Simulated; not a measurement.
Here is an unrelaxed guess for YHo.

```xyz
4
Lattice="4.0617 0.0000 0.0000 0.0000 4.0617 0.0000 0.0000 0.0000 6.1975" Properties=species:S:1:pos:R:3 pbc="T T T"
Y     0.0000    0.0000    4.6481
Y     0.0000    0.0000    1.5494
Ho    0.0000    2.0308    0.0000
Ho    2.0308    0.0000    3.0987
```

Theory: DFT PBE, scalar-relativistic, plane waves, PAW, and for the lanthanide a 4f-in-core norm-conserving potential. Cutoff 690 eV; k points 4×4×4 on the computed 4-atom cell (Γ-centred); Gaussian smearing, width 0.10 eV; no spin polarisation.

Energies over the elements count from the elements' standard structures at the same level, with no fitted energy shifts.

Question: Estimate its pressure, forces and energy as it stands.

Answer: The pressure is 19.7 GPa (the mean over three directions, positive in compression), the largest force is 0.00 eV/Å (symmetry fixes the atoms), and the energy is +2.48 eV/atom against the elements. The shortest distance is 2.55 Å.

Question: How much does it gain on relaxing, and where does it end?

Answer: Relaxing gains about 2.0 eV/atom (the start's value is from the coarse mesh, so the gain is rough) in 32 ionic steps and ends at +0.45 eV/atom on the finer mesh. The symmetry stays P4_2/mmc (No. 131). The volume per atom grows by 29.2 %, from 25.6 to 33.0 Å³. The shortest distance goes from 2.55 Å (Y–Ho) to 3.35 Å (Ho–Ho and Y–Y). The ratio c/a of the conventional cell changes by a factor of 2.31. Conventional cell: a = 3.345 Å, c = 11.804 Å. Around Y lie 4 Y at 3.35 Å and 4 Ho at 3.39 Å; Ho is surrounded by 4 Ho at 3.35 Å and 4 Y at 3.39 Å.

The last run used a 14×14×4 mesh (in the run's order of axes) for its 4-atom cell and Gaussian smearing of 0.10 eV. The relaxation can't lower the symmetry of the start. A structure relaxed within its symmetry needn't be a true minimum. Another cell of YHo relaxed alike, in P4/mmm, lies 0.43 eV/atom lower, so this cell isn't the stable form at this level.

The lanthanide is trivalent by construction, without f bands, f moments or other valences. The reference runs of the other elements, and any phases without the lanthanide, used 420 eV, which shifts energies against them by under 10 meV/atom. The lanthanide's reference is the lowest of its hcp, dhcp and fcc cells.

Wall-clock times, where recorded: PBE single point (4 atoms), 14 s; PBE cell relaxation (4 runs, 2 to 4 atoms), 49 s to 6.7 min each. They ran on one thread of Intel Xeon at 2.5 GHz (Skylake/Cascade Lake). Launch command: `dft run input.yaml --threads 1 --pin off --max-ram 2560MiB --backend cpu --events-out ev --progress --plain --runs-dir out`. This isn't a like-for-like benchmark. The hosts were shared, so the times are rough. The program was a development build.
